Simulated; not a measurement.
# 47Ti nuclear quadrupole resonance in TiGe2 at a changed volume

Cell: a structure deposited in the COD, relaxed with PBE at fixed cell and then changed (volume scaled by 0.96, ions relaxed).

Space group Fddd:1 (No. 70); a = 4.9620, b = 8.4779, c = 8.7442 Å.

| site | Wyckoff | site symmetry | x | y | z |
| --- | --- | --- | --- | --- | --- |
| Ti | 8a | 222 | 0.0000 | 0.0000 | 0.0000 |
| Ge | 16g | ..2 | 0.5000 | 0.5000 | 0.6696 |

One atom of each set is listed; the run and its k-mesh use a cell of 6 atoms with edges of 6.09, 5.03, 4.91 Å.

All values are calculated (DFT, PBE, plane waves and PAW, scalar-relativistic, 420 eV cutoff, Γ-centred 12×12×12 k-points, Fermi–Dirac smearing 0.05 eV), not measured.

47Ti: I = 5/2, Q = 302.0 mb (year-2017 value). Static lattice, zero field.

(1) Predict the zero-field 47Ti lines of each site.

(2) And for Ti-49 (I = 7/2, Q = 247.0 mb) on Ti?

Results:

(1) For I = 5/2 and η = 0 the lines are 3|C_Q|/20 and twice that; η pulls their ratio below 2.

| site | atoms | V_zz (10²¹ V/m²) | C_Q (MHz) | η | line frequencies (MHz) |
| --- | --- | --- | --- | --- | --- |
| Ti | 2 | -3.42 | -25.0 | 0.68 | 5.28, 6.97 |

(2) C_Q scales with Q to -20.4 MHz, with lines at 2.65, 2.94, 4.17, 5.60 MHz.

With no gap above 0.1 eV, as in a metal, the gradients converge slowly in k; expect changes of a tenth or more on a denser mesh. At this changed cell the PBE pressure is 8 GPa.

Run time: the run behind this (6 atoms in its input) took 1.9 min of wall time on one thread of Intel Xeon Platinum 8488C (Sapphire Rapids), with a peak memory of 1.4 GiB. Command: `dft run input.yaml --threads 1 --pin off --max-ram 3072MiB --backend cpu --events-out ev --progress --plain --runs-dir out`. The host was shared with other jobs. The program was a development build.
